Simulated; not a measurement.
input.yaml

```yaml
crystal:
  lattice:
    - [-3.7833343812, 3.7833343812, 2.0657005722]
    - [3.7833343812, -3.7833343812, 2.0657005722]
    - [3.7833343812, 3.7833343812, -2.0657005722]
  atoms:
    - { symbol: Sr, position: [0.0, 0.0, 0.0] }
    - { symbol: Sr, position: [0.75, 0.25, 0.5] }
hamiltonian:
  xc: lda
  pseudopotentials:
    kind: paw
    paw:
      Sr: "pseudopotentials/Sr.paw"
basis:
  ecutwfc: 420
  fft_grid_basis: typed
kpoints:
  mp_grid: { grid: [9, 9, 6], shift: [0, 0, 0] }
magnetization:
  spin_polarized: false
scf:
  occupations: { method: fermi_dirac, width: 0.1 }
relax:
  max_steps: 60
  f_tol: 0.01
  cell: {}
output:
  write_density: true
  write_potential: true
  elf: true
  volumetric_format: npy
```

and its output:

```
Warning: the record states the generating functional pbe (its physics header spells it `PBE`), which answers neither for hamiltonian.xc's functional nor for the lda family's — results may be inconsistent (PPs are generated against a specific XC)
Warning: crystal.symmetry: narrowed to the stabiliser of the k-point mesh — unitary ops 16 → 4; excluded 12 operations that carry a point of the 9×9×6 mesh (shift [0, 0, 0]) off the mesh (the run samples exactly the mesh kpoints.mp_grid names, as under crystal.symmetry.detect: false, and its converged state has the mesh's symmetry, not the crystal's; ε∞, the Born charges and the force constants of a linear response (`dielectric:` by the response, `phonons.method: dfpt`) are averaged over those of the crystal's operations that the state keeps within a tolerance, where `mesh_tensors`, `unaveraged_element` or `gamma_mean_max_change_ev_ang2` stands beside them; a row that `dielectric.field_direction` solves alone is averaged likewise, with nothing beside; a Γ-centred mesh of equal divisions is mapped onto itself by every operation and keeps the whole group, as does a half-shifted one under kpoints.further_shifts: images)
Engine: dft, aarch64-unknown-linux-gnu
Pseudopotentials: kind: paw
Pseudopotential: Sr, paw, valence charge 10, recommended cutoff 420 eV (normal) 
Functional definition: SPW92
  exchange = slater_x
  correlation = pw_c
Crystal: 2 atoms, lattice volume = 118.271 Å³
Basis set: ecut = 420 eV, 2335 PW (Γ)
Bands: 14, of which v1, the nominal top of the filled ones, is band 10 counted from 1 (9 counted from 0)
Symmetry: 4 space group operations
k-points: 140 of 486
Non-local potential: Sr, projectors of the file, l = 0: 3, l = 1: 2, l = 2: 2
PAW form: soft (Blöchl's): semilocal exchange-correlation on the pseudo side does not see the compensation charge
PAW frozen core: Sr, regenerated for the run's functional, and the local potential with it (the file was generated under x = pbe(κ = 0.804, μ = 0.2195149727645171), c = pbe(β = 0.06672455060314922))
PAW one-centre angular grid: Sr, 110 points (default); XC on 64 Gauss nodes
Initial density: superposition of atomic densities (neutral atoms: chi_scale 0, normalization atom), corrected by the library's trained network
Initial wavefunctions: pseudopotential atomic-orbital guess
Functional: x = slater, c = lda
SCF iter   1: F=—  HF=-6888.058019 eV  |F-HF|=—  |Δ(HF+E_count)|=         —  Δρ=3.40e-3  dr2=7.44e-3  ethr=1.77e-3  ⟨swp⟩=8.4  Hψ=14464  notcnv=0
SCF iter   2: F=—  HF=-6888.057382 eV  |F-HF|=—  |Δ(HF+E_count)|=   6.37e-4  Δρ=1.75e-3  dr2=3.05e-3  ethr=3.72e-5  ⟨swp⟩=2.3  Hψ=4096  notcnv=0
SCF iter   3: F=—  HF=-6888.057121 eV  |F-HF|=—  |Δ(HF+E_count)|=   2.61e-4  Δρ=3.26e-4  dr2=2.25e-4  ethr=1.53e-5  ⟨swp⟩=2.0  Hψ=3234  notcnv=0
SCF iter   4: F=—  HF=-6888.057097 eV  |F-HF|=—  |Δ(HF+E_count)|=   2.38e-5  Δρ=9.77e-5  dr2=1.33e-5  ethr=1.12e-6  ⟨swp⟩=1.0  Hψ=1961  notcnv=0
SCF iter   5: F=—  HF=-6888.057094 eV  |F-HF|=—  |Δ(HF+E_count)|=   3.09e-6  Δρ=4.57e-5  dr2=2.31e-6  ethr=6.67e-8  ⟨swp⟩=2.6  Hψ=3518  notcnv=0
SCF iter   6: F=-6888.057093 eV  HF=-6888.057093 eV  |F-HF|=8.70e-9  |Δ(HF+E_count)|=   5.70e-7  Δρ=4.75e-6  dr2=4.29e-8  ethr=5.00e-10  ⟨swp⟩=7.8  Hψ=15969  notcnv=0
SCF 1 converged in 6 iterations: F = -6888.057093 eV  dr2 = 4.29e-8
relax step   1: F+E_penalty+E_count = -6888.05709334 eV  Δ(F+E_penalty+E_count) = +0.000e0 eV  max|allowed force component| = 2.689e-4 eV/Å  Δτ_max = 0.0000 Å  P = -1.462 GPa  Ω = 118.271 Å³  (6 SCF iters, dr2 threshold 1.00e-7 eV, accepted)
Crystal: 2 atoms, lattice volume = 112.556 Å³
...
SCF iter   4: F=—  HF=-6888.178651 eV  |F-HF|=—  |Δ(HF+E_count)|=  9.28e-11  Δρ=1.79e-7  dr2=4.63e-11  ethr=4.46e-12  ⟨swp⟩=2.0  Hψ=3411  notcnv=0
SCF iter   5: F=-6888.178651 eV  HF=-6888.178651 eV  |F-HF|=6.37e-12  |Δ(HF+E_count)|=  8.19e-12  Δρ=6.60e-8  dr2=8.75e-12  ethr=1.00e-12  ⟨swp⟩=7.2  Hψ=10887  notcnv=0
SCF 6 converged in 5 iterations: F = -6888.178651 eV  dr2 = 8.75e-12
relax step   6: F+E_penalty+E_count = -6888.17865138 eV  Δ(F+E_penalty+E_count) = +1.716e-4 eV  max|allowed force component| = 7.288e-3 eV/Å  Δτ_max = 0.0000 Å  P = -0.002 GPa  Ω = 95.673 Å³  stress off target by 1.25e-2 GPa  SCF on the basis re-selected at this cell (its energy is not comparable with the rows above)  (5 SCF iters)
basis re-selected at this cell: Δ(F+E_penalty+E_count) = +1.716e-4 eV, ΔP = -0.001 GPa vs the last step (what re-selecting the basis moved, of the pressure what is left beyond the Pulay correction that the steps carried, after the strain that the cell walked since its last selection, with what the two solves' SCF thresholds leave and, on support functions, any second-order correction that the steps lacked; it is no measure of the basis error at this ecutwfc). The dense FFT grid was sized anew with the basis: this SCF ran on 36×36×36 points, the steps before it on 40×40×40, so part of this shift can come from that change (see relax.cell in the input reference). This SCF's stress stands 1.25e-2 GPa from its target on what of the cell is left free (relax.cell.stress_tol is 5.00e-2 GPa) and its largest allowed force component is 7.29e-3 eV/Å (relax.f_tol is 1.00e-2 eV/Å): within both
SCF converged after 5 iterations
Free energy (F): -6888.178651 eV
Harris-Foulkes:  -6888.178651 eV  (|F-HF|=6.37e-12)
Internal energy: -6888.089585 eV  (E = F + TS)
E sigma→0 (E₀):  -6888.134118 eV
Entropy (-TS):   -0.089067 eV (-44.533 meV/atom)
Fermi energy:    5.706256 eV
--- Per-component energies (eV) ---
  E_band       = -255.165136
  E_kinetic    = 486.061414
  E_local      = -1492.250400  (includes V_loc(G=0)·N_el)
  E_nonlocal   = 413.623860
  E_hartree    = 371.573056
  E_xc         = -339.600785
  E_vxc        = -318.982083  (∫ρ·V_xc dr)
  E_paw        = -5194.317652  (= ΣΔE_a)
  E_vpaw       = -86.763987  (= ΣTr[D̂ρ^β])
  E_aug_tail   = -0.000003  (compensation charges beyond the density's cutoff)
  E_ewald      = -1133.767344
  E_core_change = 0.588271  (= ΣΔE_core)
  E_smearing   = -0.089067  (= −TS)
  E_closure    = 0.000000  (closes the sum)
  Σ components = -6888.178651   (vs F -6888.178651, Δ=0.00e0)
--- Forces (eV/Å), atoms counted from 1 ---
  atom   1  Sr    -0.00728778     0.00728778     0.00000000
  atom   2  Sr     0.00728778    -0.00728778     0.00000000
  max |Σ_I F_I| component: 0.00e0 eV/Å
--- Stress (GPa, compression-positive) ---
       -0.004173       0.008366       0.003185
        0.008366      -0.004173       0.003185
        0.003185       0.003185       0.002376
  P = ⅓ Tr σ = -0.0020 GPa (-0.020 kbar)
--- Band table (eV; the first three rows and the last of 140) ---
  k-point 0: bands = ["-30.6180", "-30.5476", "-12.8115", "-12.8099", "-12.4630", "-12.4580", "-12.4319", "-12.4318", "2.0475", "5.1562", "6.3183", "6.7100", "7.3845", "8.8341"]
  k-point 1: bands = ["-30.6133", "-30.5523", "-12.7907", "-12.7886", "-12.4947", "-12.4623", "-12.4552", "-12.4261", "2.2735", "5.1992", "6.1583", "6.7848", "7.2493", "8.6165"]
  k-point 2: bands = ["-30.6003", "-30.5651", "-12.7306", "-12.7298", "-12.5629", "-12.5416", "-12.4476", "-12.4280", "2.9118", "4.7744", "6.3089", "7.0068", "7.0244", "8.0272"]
  k-point 139: bands = ["-30.5823", "-30.5823", "-12.8747", "-12.8747", "-12.4634", "-12.4634", "-12.3913", "-12.3913", "4.4761", "4.4761", "5.9146", "5.9146", "7.3721", "7.3721"]
--- Relaxed structure (5 steps of the walk, 5 accepted, 1 SCFs on fresh bases) ---
  F+E_penalty+E_count = -6888.17865138 eV   max|allowed force component| = 7.288e-3 eV/Å   (the final SCF, on the basis selected at the relaxed cell)
  cell:  # Å, volume = 95.6727 Å³
    - [-3.5362904741287724, 3.5388460086312636, 1.9079518364650412]
    - [3.5388460086312636, -3.5362904741287724, 1.9079518364650412]
    - [3.5424156679853316, 3.5424156679853316, -1.903271370343409]
  atoms:
    - { symbol: Sr, position: [-0.0001577750067884609, 0.0001577750067884609, 0.0] }
    - { symbol: Sr, position: [0.7501577750067885, 0.24984222499321154, 0.49999999999999994] }
```

Time and hardware: the run behind this (2 atoms in its input) took 34 s of wall time on 2 threads of Arm Neoverse V1. The host was shared, and the program was a development build.
